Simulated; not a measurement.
Trial structure of Al3BP4, not yet relaxed:

```cif
data_structure
_symmetry_space_group_name_H-M 'P 1'
_symmetry_Int_Tables_number 1
_cell_length_a 3.6248
_cell_length_b 3.6248
_cell_length_c 10.2525
_cell_angle_alpha 90.000
_cell_angle_beta 90.000
_cell_angle_gamma 90.000
_cell_volume 134.71
loop_
_atom_site_label
_atom_site_type_symbol
_atom_site_fract_x
_atom_site_fract_y
_atom_site_fract_z
_atom_site_occupancy
Al1 Al 0.00000 0.00000 0.75000 1
Al2 Al 0.00000 0.00000 0.25000 1
Al3 Al 0.50000 0.50000 0.50000 1
B1 B 0.50000 0.50000 0.00000 1
P1 P 0.50000 0.00000 0.87500 1
P2 P 0.00000 0.50000 0.12500 1
P3 P 0.50000 0.00000 0.37500 1
P4 P 0.00000 0.50000 0.62500 1
```

The calculation used DFT PBE, scalar-relativistic, plane waves, PAW. Cutoff 420 eV; k points 6×6×2 on the computed 8-atom cell (Γ-centred); Gaussian smearing, width 0.10 eV; no spin polarisation.

The zero of energy is the elements' standard structures at the same level; no fitted shifts are applied. The references include black phosphorus.

Task: How far from equilibrium is it?

Result: The pressure is 14.1 GPa (the mean over three directions, positive in compression), the largest force is 3.90 eV/Å, and the energy is −0.19 eV/atom against the elements. The shortest distance is 2.22 Å.

Task: How much does it gain on relaxing, and where does it end?

Result: Relaxing gains about 0.21 eV/atom in 9 ionic steps and ends at −0.398 eV/atom on the finer mesh. The symmetry stays P-4m2 (No. 115). The volume per atom grows by 9.5 %, from 16.8 to 18.4 Å³. The shortest distance goes from 2.22 Å (Al–P and B–P) to 2.13 Å (B–P). Conventional cell: a = 3.689 Å, c = 10.840 Å. Al on a site of symmetry 2mm has 4 P at 2.34–2.36 Å; around B lie 4 P at 2.13 Å; P on its first site has 2 B at 2.13 Å and 2 Al at 2.36 Å; 2 more sites not described.

The last run used an 8×8×4 mesh (in the run's order of axes) for its 8-atom cell and Gaussian smearing of 0.02 eV. The reference form of P is held partly by dispersion forces, which this level lacks. The relaxation can't lower the symmetry of the start. A structure relaxed within its symmetry needn't be a true minimum. Another cell of Al3BP4 relaxed alike, in I-42m, lies 70 meV/atom lower, so this cell isn't the stable form at this level.

Wall times with 8 atoms in the input, where recorded: PBE single point, 6.4 s; PBE cell relaxation (3 runs), 40 to 73 s each. They ran on one thread of Intel Xeon at 2.7 GHz. Launch command: `dft run input.yaml --threads 1 --pin off --max-ram 2560MiB --backend cpu --events-out ev --progress --plain --runs-dir out`. The times give a sense of scale, and aren't a controlled comparison. The hosts were shared with other jobs. The program was a development build.
